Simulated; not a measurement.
A crystal relaxed with r2SCAN has space group Pmc2_1 (No. 26) and a = 3.344 Å, b = 5.855 Å, c = 5.452 Å.

| atom | site | x | y | z |
| --- | --- | --- | --- | --- |
| Ga | 2a | 0.0000 | 0.3393 | 0.0008 |
| In | 2b | 0.5000 | 0.8263 | 0.0018 |
| Xx | 2a | 0.0000 | 0.3572 | 0.6441 |
| Xx | 2b | 0.5000 | 0.8162 | 0.6032 |

The r2SCAN gap is direct at Γ: 0.85 eV. With HSE06 the gap is 1.61 eV and direct, at Γ. The PBE gap is direct at Γ: 0.53 eV. Meshes: r2SCAN 8×4×6, HSE06 4×4×4, PBE 8×4×6. r2SCAN's ε∞ is 6.7 along x and y, 6.8 along z.

Task: Which element is Xx?
A. P
B. N
C. Bi
D. As

Result: B. Xx is N: InGaN2 as one 8-atom ordering (Pmc2_1) on the wurtzite lattice. Around Ga lie 4 N at 1.94–1.98 Å; around In lie 4 N at 2.13–2.17 Å; around N lie 2 Ga at 1.94–1.95 Å and 2 In at 2.13 Å; around N lie 2 Ga at 1.98 Å and 2 In at 2.17 Å.

No spin polarisation and no zero-point or thermal motion; the cell was built from a prototype and may be hypothetical.

No spin-orbit coupling is included; it can move band edges with weight on the heavy atoms by tenths of an eV.

The meshes of the hybrids are coarse, so their gaps aren't converged to the digits shown.

Cost: 7 timed runs behind this (inputs of 8 atoms) took 6 s to 2.9 min of wall time each (median 25 s), on 4 threads of Intel Xeon 6975P-C (Granite Rapids). For example: PBE band structure, 6 s; HSE06 single point, 69 s. The times give a sense of scale, and aren't a controlled comparison. The hosts were shared, and the program was a development build.
